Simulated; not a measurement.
Theory: DFT PBE, scalar-relativistic, plane waves, PAW. All cells share a 420 eV cutoff and Γ-centred k meshes spaced about 0.3 Å⁻¹ or finer (0.25 for metals, 2π included). Collinear spin where magnetic atoms keep a moment.

Temperature and zero-point effects are left out.

Two forms of MnB₅ were relaxed alike.

1. (ferromagnetic moments up to 1.8 μB)

```
CELL_PARAMETERS angstrom
1.46112 0.84358 6.02046
-1.46112 0.84358 6.02046
0.00000 -1.68715 6.02046
ATOMIC_POSITIONS crystal
Mn 0.00000 0.00000 0.00000
B 0.50000 0.50000 0.50000
B 0.58910 0.58910 0.58910
B 0.41090 0.41090 0.41090
B 0.23934 0.23934 0.23934
B 0.76066 0.76066 0.76066
```

2. (ferromagnetic moments up to 2.0 μB)

```
CELL_PARAMETERS angstrom
2.93579 0.00000 0.00000
-1.46789 2.54247 0.00000
0.00000 0.00000 6.06004
ATOMIC_POSITIONS crystal
Mn 0.00000 0.00000 0.00000
B 0.33333 0.66667 0.50000
B 0.33333 0.66667 0.76418
B 0.33333 0.66667 0.23582
B 0.66667 0.33333 0.71710
B 0.66667 0.33333 0.28290
```

Question: Which is lower in energy, and by how much?

Answer: Cell 1 is lower, by 45 meV/atom. Cell 1 has space group R-3m (No. 166), 7.4 Å³/atom and no gap on its mesh; cell 2 has space group P-6m2 (No. 187), 7.5 Å³/atom and no gap. Counting B atoms around Mn (those within 1.25 times the shortest such distance or 1.15 times the sum of covalent radii; a plus sign parts nearer from farther groups), cell 1 has Mn 6+6 and cell 2 has Mn 12. Cell 1 and cell 2 both hold B–B nets. Even the lower one lies +0.09 eV/atom against the reference forms of the elements (uncorrected), so neither is stable at this level. In cell 1, Mn has 6 B at 2.19 Å and 6 B at 2.39 Å; B on a site of symmetry -3m has 2 B at 1.61 Å; around B on a site of symmetry 3m lie 1 B at 1.61 Å, 3 B at 1.71 Å and 3 Mn at 2.19 Å; 1 more site not described. In cell 2, Mn has 6 B at 2.22 Å and 6 B at 2.41 Å; B on a site of symmetry -6m2 is surrounded by 2 B at 1.60 Å; B on a site of symmetry 3m is surrounded by 1 B at 1.60 Å, 3 B at 1.72 Å and 3 Mn at 2.22 Å; 1 more site not described. Both come from trial cells of a structure search.

Another magnetic order may lie lower. Cells relaxed within their symmetry can be saddle points.

Wall time of the runs, where recorded: PBE cell relaxation (2 runs, 6 atoms), 3.9 to 5.1 min each on one thread; PBE phonon run, 24 min on 3 threads. They ran on AMD EPYC (Zen 3). Launch command of the longest: `dft run input.yaml --threads 3 --pin off --max-ram 7680MiB --backend cpu --events-out ev --progress --plain --runs-dir out`. Each time covers all that its run computed. The hosts were shared with other jobs. The program was a development build.
